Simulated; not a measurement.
# TiO (Pm-3m): further runs

One crystal, TiO, is run at these levels: HSE06 form with a typed share of exact exchange; tasks: single point.

Everything below comes from runs of the program. Logs are shortened: lines on timing, memory, paths and dates and some standing lists are left out, and cuts for length are marked.

### 1 Starting point

Symmetry: Pm-3m, No. 221, cubic system. Conventional cell: a = 2.708 Å, b = 2.708 Å, c = 2.708 Å, α = 90.00°, β = 90.00°, γ = 90.00°. Around Ti (site symmetry m-3m) lie 8 O at 2.35 Å. O (site symmetry m-3m) has 8 Ti at 2.35 Å as nearest neighbours.

The cell comes from a database or a generator and needn't be the stable form of this composition.

### 2 Single point, HSE06 form with a typed share of exact exchange

input

```
crystal:
  lattice:
    - [2.70834008, 0.0, 0.0]
    - [0.0, 2.70834008, 0.0]
    - [0.0, 0.0, 2.70834008]
  atoms:
    - { symbol: Ti, position: [0.0, 0.0, 0.0] }
    - { symbol: O, position: [0.5, 0.5, 0.5] }
hamiltonian:
  xc: { exchange: pbe, correlation: pbe, exx: { coeff: 0.25, omega: 0.4 } }
  pseudopotentials: { kind: paw }
kpoints:
  mp_grid: { grid: [5, 5, 5] }
scf:
  occupations: { method: fermi_dirac, width: 0.05 }
output:
  forces: true
  stress: true
  eigenvalues: true
  write_density: true
  write_potential: true
  elf: true
  volumetric_format: npy
```

Potentials or basis: built-in PAW.

Log:

```text
Warning: output.stress: scf.convergence.dr2_threshold = 1e-7 eV (the SCF's general default) is looser than the 2e-10 eV advised for a printed stress (1e-10 eV for each atom of the cell: 2). What an SCF threshold leaves in a stress goes as its square root, and in the free energy as the threshold itself, and one threshold admits the most on a small cell: of the crystals measured, under no hybrid functional and no lock of the moments, on runs that ended without the residual-converged pass, on stresses that held no estimate of that error, the worst erred by over 100 MPa in a component at 1e-7 eV an atom and by under 5 at 1e-10. Set scf.convergence.dr2_threshold to 2e-10 eV or tighter. The threshold is an SCF's pass mark: one that does not reach it within its budget of iterations ends unconverged, or closes short of it on a stop that the run arms, and scf.convergence.dr2_threshold's page says what that costs each kind of run
Warning: output.stress: scf.exx.energy_threshold = 1e-6 eV is looser than the 2e-8 eV advised for a stress under a hybrid functional (1e-8 eV for each atom of the cell: 2). Every SCF of the exchange loop can meet its threshold on dr2 while the loop round them stops early: no threshold on dr2 bounds what that leaves in the stress. Set scf.exx.energy_threshold to 2e-8 eV or tighter. The threshold is the loop's pass mark: a loop that does not reach it within its budget of cycles ends unconverged, and scf.exx.energy_threshold's page has the law
GPUs: using 1 of 1 available (devices: 1).
Engine: dft, x86_64-unknown-linux-gnu
Pseudopotentials: kind: paw
Pseudopotential: Ti, paw, valence charge 12, recommended cutoff 420 eV (normal), Ti.paw
Pseudopotential: O, paw, valence charge 6, recommended cutoff 420 eV (normal), O.paw
Functional definition: unnamed
  parameter a_1 = 0.25
  parameter omega_1 = 0.4/angstrom
  exchange = pbe_x + (-a_1)*pbe_x_sr(omega_1) + a_1*exact_x_sr(omega_1)
  correlation = pbe_c
device memory: the entry about to start is reckoned to put 0.4 GiB on a device that reports 58.9 GiB free (of which the cap on the GPU budget leaves the run 18.0 GiB)
GPU FFT provider: cuFFT
GPU libraries: cuBLAS 13.8.2, cuFFT 12.4.0, cuSOLVER 12.3.4
Crystal: 2 atoms, lattice volume = 19.866 Å³
Basis set: ecut = 420 eV, 389 PW (Γ), exchange–correlation on 40×40×40 points (8 copies of the dense FFT grid, shifted against one another)
Bands: 13, of which v1, the nominal top of the filled ones, is band 9 counted from 1 (8 counted from 0)
Symmetry: 48 space group operations
Space group: Pm-3m (ITA 221), of the structure as read, at distance tolerance 2.7e-5 Å
k-points: 10 of 125
Non-local potential: Ti, projectors of the file, l = 0: 3, l = 1: 2, l = 2: 3, l = 3: 1
Non-local potential: O, projectors of the file, l = 0: 2, l = 1: 2, l = 2: 1
PAW form: soft (Blöchl's): semilocal exchange-correlation on the pseudo side does not see the compensation charge
PAW frozen core: Ti, regenerated for the run's functional, and the local potential with it (the file was generated under x = pbe(κ = 0.804, μ = 0.2195149727645171), c = pbe(β = 0.06672455060314922))
PAW frozen core: O, regenerated for the run's functional, and the local potential with it (the file was generated under x = pbe(κ = 0.804, μ = 0.2195149727645171), c = pbe(β = 0.06672455060314922))
PAW one-centre angular grid: Ti, 590 points (default); XC on 64 Gauss nodes
PAW one-centre angular grid: O, 110 points (default); XC on 96 Gauss nodes
Initial density: superposition of atomic densities (neutral atoms: chi_scale 0, normalization atom), corrected by the library's trained network
Initial wavefunctions: pseudopotential atomic-orbital guess
GPU buffer pool allocated for 8000 grid points (all kernels)
GPU transforms: local potential and band sums: pruned to the plane-wave sphere, on 18×18×18
Functional: x = pbe(κ = 0.804, μ = 0.2195149727645171), c = pbe(β = 0.06672455060314922), warm-up for x = pbe(κ = 0.804, μ = 0.2195149727645171) + 0.25 (exact − pbe) at short range (hse, ω = 0.4 Å⁻¹), c = pbe(β = 0.06672455060314922)
SCF iter   1: F=—  HF=-3068.426290 eV  |F-HF|=—  |Δ(HF+E_count)|=         —  Δρ=1.33e-2  dr2=4.89e-2  ethr=1.77e-3  ⟨swp⟩=4.2  Hψ=483  notcnv=0
preconditioner: auto → none  [metal: Δε(μ)=0.057 eV  Ē_g=10.117 eV  σ=0.050 eV  W_gap=0.28  n_scr=6 (ndim 8)  ℏωp=26.3 eV  f_vac=0.000  D(μ)=2.73/eV (n_scr^D=32)  sad-step TF]
SCF iter   2: F=—  HF=-3068.421916 eV  |F-HF|=—  |Δ(HF+E_count)|=   4.37e-3  Δρ=9.54e-3  dr2=2.69e-2  ethr=2.72e-4  ⟨swp⟩=2.0  Hψ=259  notcnv=0
iter 3 solved again at ethr=7.01e-6 eV; its pass at ethr=1.49e-4 eV (dr2=1.26e-3 eV) is discarded
SCF iter   3: F=—  HF=-3068.416313 eV  |F-HF|=—  |Δ(HF+E_count)|=   5.60e-3  Δρ=2.01e-3  dr2=1.27e-3  ethr=7.01e-6  ⟨swp⟩=2.1  Hψ=533  notcnv=0
SCF iter   4: F=—  HF=-3068.416040 eV  |F-HF|=—  |Δ(HF+E_count)|=   2.73e-4  Δρ=1.52e-4  dr2=2.02e-6  ethr=7.01e-6  ⟨swp⟩=2.9  Hψ=246  notcnv=0
SCF iter   5: F=—  HF=-3068.416045 eV  |F-HF|=—  |Δ(HF+E_count)|=   5.89e-6  Δρ=2.64e-5  dr2=1.23e-7  ethr=1.12e-8  ⟨swp⟩=4.1  Hψ=370  notcnv=0
SCF iter   6: F=—  HF=-3068.416045 eV  |F-HF|=—  |Δ(HF+E_count)|=   2.09e-8  Δρ=4.13e-6  dr2=1.34e-9  ethr=6.81e-10  ⟨swp⟩=2.9  Hψ=242  notcnv=0
SCF iter   7: F=-3068.416045 eV  HF=-3068.416045 eV  |F-HF|=7.46e-11  |Δ(HF+E_count)|=   1.02e-9  Δρ=7.94e-7  dr2=9.23e-11  ethr=7.45e-12  ⟨swp⟩=4.0  Hψ=286  notcnv=0
SCF 1 converged in 7 iterations: F = -3068.416045 eV  dr2 = 9.23e-11
device memory: the entry about to start is reckoned to put 1.0 GiB on a device that reports 59.0 GiB free (of which the cap on the GPU budget leaves the run 18.0 GiB)
GPU FFT provider: cuFFT
GPU libraries: cuBLAS 13.8.2, cuFFT 12.4.0, cuSOLVER 12.3.4
Initial density: handed on by an earlier stage of this run
Initial wavefunctions: those handed on with the density
GPU buffer pool allocated for 8000 grid points (all kernels)
GPU transforms: local potential and band sums: pruned to the plane-wave sphere, on 18×18×18
Functional: x = pbe(κ = 0.804, μ = 0.2195149727645171) + 0.25 (exact − pbe) at short range (hse, ω = 0.4 Å⁻¹), c = pbe(β = 0.06672455060314922)
Exchange kernel: α = 0.2500, screened, ω = 0.4000 Å⁻¹, Wigner–Seitz truncation, v(0) = 282.7250 eV·Å³, q-mesh 5×5×5, nearest image of the exchange supercell L = 13.54 Å, pair-density grid 15×15×15, without the augmentation charges, whose exchange is taken in its separable form by FFT convolution over the k-point mesh (sized by the pseudopotential files, 18×18×18 at the most), smooth part of the exact exchange by density-matrix convolution in up to 962.2 MiB of GPU memory as planned if the GPU has room (build and FFT work areas not counted)
Frozen-core exchange: fock
iter 1 solved again at ethr=6.12e-4 eV; its pass at ethr=1.00e-1 eV (dr2=1.10e-1 eV) is discarded
SCF iter   1: F=—  HF=-3067.755368 eV  |F-HF|=—  |Δ(HF+E_count)|=         —  Δρ=2.33e-2  dr2=1.51e-1  ethr=6.12e-4  ⟨swp⟩=4.0  Hψ=600  notcnv=0
preconditioner: auto → none  [insulator: Δε(μ)=0.114 eV  Ē_g=11.957 eV  σ=0.050 eV  W_gap=0.50  n_scr=6 (ndim 8)  ℏωp=26.3 eV  f_vac=0.000  D(μ)=2.25/eV (n_scr^D=26)]
SCF iter   2: F=—  HF=-3067.728843 eV  |F-HF|=—  |Δ(HF+E_count)|=   2.65e-2  Δρ=2.27e-2  dr2=9.09e-2  ethr=6.12e-4  ⟨swp⟩=4.0  Hψ=421  notcnv=0
SCF iter   3: F=—  HF=-3067.709528 eV  |F-HF|=—  |Δ(HF+E_count)|=   1.93e-2  Δρ=3.57e-3  dr2=2.50e-3  ethr=4.29e-4  ⟨swp⟩=3.3  Hψ=318  notcnv=0
SCF iter   4: F=—  HF=-3067.715843 eV  |F-HF|=—  |Δ(HF+E_count)|=   6.32e-3  Δρ=2.03e-3  dr2=9.12e-4  ethr=9.46e-6  ⟨swp⟩=4.2  Hψ=388  notcnv=0
SCF iter   5: F=—  HF=-3067.715556 eV  |F-HF|=—  |Δ(HF+E_count)|=   2.87e-4  Δρ=7.09e-4  dr2=3.69e-5  ethr=4.86e-6  ⟨swp⟩=2.9  Hψ=241  notcnv=0
SCF iter   6: F=-3067.715543 eV  HF=-3067.715543 eV  |F-HF|=1.06e-7  |Δ(HF+E_count)|=   1.31e-5  Δρ=8.00e-5  dr2=2.29e-6  ethr=1.95e-7  ⟨swp⟩=2.9  Hψ=240  notcnv=0
SCF 2 stopped early in 6 iterations: F = -3067.715543 eV  dr2 = 2.29e-6
hybrid outer 1: dexx = +6.964e-3 eV, tail = 2.39e-5 eV
GPU FFT provider: cuFFT
GPU libraries: cuBLAS 13.8.2, cuFFT 12.4.0, cuSOLVER 12.3.4
GPU buffer pool allocated for 8000 grid points (all kernels)
GPU transforms: local potential and band sums: pruned to the plane-wave sphere, on 18×18×18
Exchange kernel: α = 0.2500, screened, ω = 0.4000 Å⁻¹, Wigner–Seitz truncation, v(0) = 282.7250 eV·Å³, q-mesh 5×5×5, nearest image of the exchange supercell L = 13.54 Å, pair-density grid 15×15×15, without the augmentation charges, whose exchange is taken in its separable form by FFT convolution over the k-point mesh (sized by the pseudopotential files, 18×18×18 at the most), smooth part of the exact exchange by density-matrix convolution in up to 962.2 MiB of GPU memory as planned if the GPU has room (build and FFT work areas not counted)
Frozen-core exchange: fock
SCF iter   1: F=—  HF=-3067.715251 eV  |F-HF|=—  |Δ(HF+E_count)|=         —  Δρ=2.28e-4  dr2=9.07e-6  ethr=6.64e-7  ⟨swp⟩=4.5  Hψ=331  notcnv=0
preconditioner: auto → none  [metal: Δε(μ)=0.071 eV  Ē_g=11.545 eV  σ=0.050 eV  W_gap=0.34  n_scr=6 (ndim 8)  ℏωp=26.3 eV  f_vac=0.000  D(μ)=2.60/eV (n_scr^D=32)]
SCF iter   2: F=—  HF=-3067.715249 eV  |F-HF|=—  |Δ(HF+E_count)|=   2.01e-6  Δρ=2.00e-5  dr2=4.75e-8  ethr=5.02e-8  ⟨swp⟩=3.1  Hψ=272  notcnv=0
SCF iter   3: F=-3067.715249 eV  HF=-3067.715249 eV  |F-HF|=3.65e-9  |Δ(HF+E_count)|=   3.63e-7  Δρ=8.65e-6  dr2=5.16e-9  ethr=1.56e-10  ⟨swp⟩=4.3  Hψ=439  notcnv=0
SCF 3 converged in 3 iterations: F = -3067.715249 eV  dr2 = 5.16e-9
  Residual-converged pass: ⟨swp⟩=2.3  Hψ=217  notcnv=0  max |occ|·‖R‖ = 2.3e-6 eV (tolerance 2.4e-6 eV)  dr2=5.15e-9  dr2_onsite=1.80e-9  max |Δocc| = 2.9e-12
hybrid outer 2: dexx = +3.898e-7 eV, tail = 1.71e-8 eV, Δε = 2.05e-3 eV (about 7.08e-5 eV left of the loop's levels)
hybrid SCF converged: 2 outer / 9 inner (+7 warm-up), last move |dexx| = 3.90e-7 eV, tail = 1.71e-8 eV
Stability not checked: this state was not tested for a lower state beside it, because the functional holds exact exchange (a hybrid, or Hartree-Fock), whose exchange loop this test does not read (fock_operator; see scf.lower_state_search)
Free energy (F): -3067.715249 eV
Frozen-core exchange: fock
Harris-Foulkes:  -3067.715249 eV  (|F-HF|=3.65e-9)
Internal energy: -3067.696456 eV  (E = F + TS)
E sigma→0 (E₀):  -3067.705853 eV
Entropy (-TS):   -0.018794 eV (-9.397 meV/atom)
Fermi energy:    16.228162 eV
--- Per-component energies (eV) ---
  E_band       = -134.194600
  E_kinetic    = 450.399075
  E_local      = -878.375233  (includes V_loc(G=0)·N_el)
  E_nonlocal   = 55.135463
  E_hartree    = 347.585542
  E_xc         = -143.017740
  E_vxc        = -177.887892  (∫ρ·V_xc dr)
  E_exx        = -52.912091  (= α·E_x^exact, valence–valence)
  E_paw        = -1181.653640  (= ΣΔE_a)
  E_vpaw       = -172.815162  (= ΣTr[D̂ρ^β])
  E_aug_tail   = 0.002412  (compensation charges beyond the density's cutoff)
  E_ewald      = -1664.663083
  E_core_change = -0.197162  (= ΣΔE_core)
  E_smearing   = -0.018794  (= −TS)
  E_closure    = 0.000000  (closes the sum)
  Σ components = -3067.715249   (vs F -3067.715249, Δ=-4.55e-13)
--- Forces (eV/Å), atoms counted from 1 ---
  atom   1  Ti     0.00000000     0.00000000     0.00000000
  atom   2  O      0.00000000    -0.00000000     0.00000000
  max |Σ_I F_I| component: 8.61e-30 eV/Å
--- Stress (GPa, compression-positive) ---
      -19.635827      -0.000000       0.000000
        0.000000     -19.635827       0.000000
        0.000000       0.000000     -19.635827
  P = ⅓ Tr σ = -19.6358 GPa (-196.358 kbar)
--- Band table (eV; the first three rows and the last of 10) ---
  k-point 0: bands = ["-45.3538", "-19.6662", "-19.6662", "-19.6662", "-6.9239", "11.5295", "11.5295", "11.5295", "13.5183", "13.5183", "18.4868", "19.9967", "19.9967"]
  k-point 1: bands = ["-45.3175", "-19.9775", "-19.6397", "-19.6397", "-6.5206", "9.2803", "11.3323", "11.3323", "13.7904", "15.3833", "20.0636", "20.0636", "20.0829"]
  k-point 2: bands = ["-45.2581", "-20.4551", "-19.5965", "-19.5965", "-5.8127", "6.9431", "11.0079", "11.0079", "14.2781", "18.1667", "20.2257", "20.2462", "20.2462"]
  k-point 9: bands = ["-45.0799", "-20.1948", "-20.1769", "-20.1769", "-4.9833", "7.9216", "7.9216", "8.3427", "19.1576", "19.1576", "19.2501", "20.4004", "20.4004"]
```

Wall time 6.2 s (1 × NVIDIA H100 80GB HBM3 with 2 threads of AMD EPYC 7R13 (Zen 3), shared host); peak memory 1.6 GiB.

What came out:

```yaml
Free_energy: -3067.7152 eV
Pressure: -19.6 GPa
Band_gap_on_the_k_mesh: none (metal or under the smearing width)
```

Caveat: the k mesh is coarse (spacing up to 0.46 Å⁻¹), so the values aren't converged, least of all with exact exchange; the pressure holds a Pulay correction of +0.5 GPa for the finite cutoff; the PAW data sets come from PBE, with cores solved anew for the run's functional, which leaves a small shift of forces and pressure; the thresholds are loose for stress.

### 3 Single point, HSE06 form with a typed share of exact exchange

input: that of step 2 with these lines changed.

```diff
@@ -9,3 +9,3 @@
 hamiltonian:
-  xc: { exchange: pbe, correlation: pbe, exx: { coeff: 0.25, omega: 0.4 } }
+  xc: { exchange: pbe, correlation: pbe, exx: { coeff: 0.25, omega: 0.6 } }
   pseudopotentials: { kind: paw }
```

Potentials or basis: built-in PAW.

Log:

```text
Warning: output.stress: scf.convergence.dr2_threshold = 1e-7 eV (the SCF's general default) is looser than the 2e-10 eV advised for a printed stress (1e-10 eV for each atom of the cell: 2). What an SCF threshold leaves in a stress goes as its square root, and in the free energy as the threshold itself, and one threshold admits the most on a small cell: of the crystals measured, under no hybrid functional and no lock of the moments, on runs that ended without the residual-converged pass, on stresses that held no estimate of that error, the worst erred by over 100 MPa in a component at 1e-7 eV an atom and by under 5 at 1e-10. Set scf.convergence.dr2_threshold to 2e-10 eV or tighter. The threshold is an SCF's pass mark: one that does not reach it within its budget of iterations ends unconverged, or closes short of it on a stop that the run arms, and scf.convergence.dr2_threshold's page says what that costs each kind of run
Warning: output.stress: scf.exx.energy_threshold = 1e-6 eV is looser than the 2e-8 eV advised for a stress under a hybrid functional (1e-8 eV for each atom of the cell: 2). Every SCF of the exchange loop can meet its threshold on dr2 while the loop round them stops early: no threshold on dr2 bounds what that leaves in the stress. Set scf.exx.energy_threshold to 2e-8 eV or tighter. The threshold is the loop's pass mark: a loop that does not reach it within its budget of cycles ends unconverged, and scf.exx.energy_threshold's page has the law
GPUs: using 1 of 1 available (devices: 1).
Engine: dft, x86_64-unknown-linux-gnu
Pseudopotentials: kind: paw
Pseudopotential: Ti, paw, valence charge 12, recommended cutoff 420 eV (normal), Ti.paw
Pseudopotential: O, paw, valence charge 6, recommended cutoff 420 eV (normal), O.paw
Functional definition: unnamed
  parameter a_1 = 0.25
  parameter omega_1 = 0.6/angstrom
  exchange = pbe_x + (-a_1)*pbe_x_sr(omega_1) + a_1*exact_x_sr(omega_1)
  correlation = pbe_c
device memory: the entry about to start is reckoned to put 0.4 GiB on a device that reports 62.9 GiB free (of which the cap on the GPU budget leaves the run 18.0 GiB)
GPU FFT provider: cuFFT
GPU libraries: cuBLAS 13.8.2, cuFFT 12.4.0, cuSOLVER 12.3.4
Crystal: 2 atoms, lattice volume = 19.866 Å³
Basis set: ecut = 420 eV, 389 PW (Γ), exchange–correlation on 40×40×40 points (8 copies of the dense FFT grid, shifted against one another)
Bands: 13, of which v1, the nominal top of the filled ones, is band 9 counted from 1 (8 counted from 0)
[... 72 lines left out ...]
  E_nonlocal   = 55.373288
  E_hartree    = 347.992925
  E_xc         = -147.154547
  E_vxc        = -182.248432  (∫ρ·V_xc dr)
  E_exx        = -46.920000  (= α·E_x^exact, valence–valence)
  E_paw        = -1183.640863  (= ΣΔE_a)
  E_vpaw       = -174.936024  (= ΣTr[D̂ρ^β])
  E_aug_tail   = 0.002408  (compensation charges beyond the density's cutoff)
  E_ewald      = -1664.663083
  E_core_change = -0.195518  (= ΣΔE_core)
  E_smearing   = -0.019525  (= −TS)
  E_closure    = 0.000001  (closes the sum)
  Σ components = -3067.771288   (vs F -3067.771288, Δ=0.00e0)
--- Forces (eV/Å), atoms counted from 1 ---
  atom   1  Ti     0.00000000    -0.00000000     0.00000000
  atom   2  O      0.00000000    -0.00000000     0.00000000
  max |Σ_I F_I| component: 2.89e-29 eV/Å
--- Stress (GPa, compression-positive) ---
      -18.338662       0.000000       0.000000
        0.000000     -18.338662       0.000000
       -0.000000       0.000000     -18.338662
  P = ⅓ Tr σ = -18.3387 GPa (-183.387 kbar)
--- Band table (eV; the first three rows and the last of 10) ---
  k-point 0: bands = ["-44.8607", "-19.2438", "-19.2438", "-19.2438", "-6.5359", "11.7351", "11.7351", "11.7351", "13.7159", "13.7159", "18.3280", "19.7772", "19.7772"]
  k-point 1: bands = ["-44.8245", "-19.5465", "-19.2183", "-19.2183", "-6.1426", "9.5357", "11.5372", "11.5372", "13.9864", "15.4894", "19.8425", "19.8425", "19.8597"]
  k-point 2: bands = ["-44.7652", "-20.0121", "-19.1768", "-19.1768", "-5.4538", "7.2515", "11.2121", "11.2121", "14.4719", "18.1373", "19.9962", "20.0194", "20.0194"]
  k-point 9: bands = ["-44.5886", "-19.7582", "-19.7410", "-19.7410", "-4.6374", "8.1825", "8.1825", "8.5953", "19.0504", "19.0933", "19.0933", "20.1830", "20.1830"]
```

rho_z.tsv:

```text
# z_ang	rho[e/angstrom^3]
# format = dft-planar-average/11
# lattice	2.708340080	0.000000000	0.000000000
# lattice	0.000000000	2.708340080	0.000000000
# lattice	0.000000000	0.000000000	2.708340080
# sites	2
# site	22	0.000000000	0.000000000	0.000000000
# site	8	1.354170040	1.354170040	1.354170040
0.000000	1.577752e0
0.135417	1.481569e0
0.270834	1.230270e0
0.406251	9.185235e-1
0.541668	6.566780e-1
0.677085	5.175475e-1
[... 12 lines left out ...]
2.437506	1.230270e0
2.572923	1.481569e0
```

v_z.tsv:

```text
# z_ang	v_es[eV]	v_tot[eV]
# format = dft-planar-average/11
# xc	{"exchange":"pbe","correlation":"pbe","exx":{"coeff":0.25,"omega":0.6}}
# density_cutoff_ev	1680
# datasets	Ti=:simpson_from_first_knot:soft:fock:shift=0	O=:simpson_from_first_knot:soft:fock:shift=0
# lattice	2.708340080	0.000000000	0.000000000
# lattice	0.000000000	2.708340080	0.000000000
# lattice	0.000000000	0.000000000	2.708340080
# sites	2
# site	22	0.000000000	0.000000000	0.000000000
# site	8	1.354170040	1.354170040	1.354170040
0.000000	2.342379e0	-9.003258e0
0.135417	2.591709e0	-8.596774e0
0.270834	3.418669e0	-7.483926e0
0.406251	4.839272e0	-5.717776e0
0.541668	6.848335e0	-3.390822e0
0.677085	8.759939e0	-1.351342e0
[... 12 lines left out ...]
2.437506	3.418669e0	-7.483926e0
2.572923	2.591709e0	-8.596774e0
```

It took 14 s on 1 × NVIDIA H100 80GB HBM3 with 2 threads of AMD EPYC 7R13 (Zen 3), shared host; peak memory 1.6 GiB.

What came out:

```
Free energy            : -3067.7713 eV
Pressure               : -18.3 GPa
Band gap on the k mesh : none (metal or under the smearing width)
```

Caveat: the k mesh is coarse (spacing up to 0.46 Å⁻¹), so the values aren't converged, least of all with exact exchange; the pressure holds a Pulay correction of +0.5 GPa for the finite cutoff; the PAW data sets come from PBE, with cores solved anew for the run's functional, which leaves a small shift of forces and pressure; the thresholds are loose for stress.
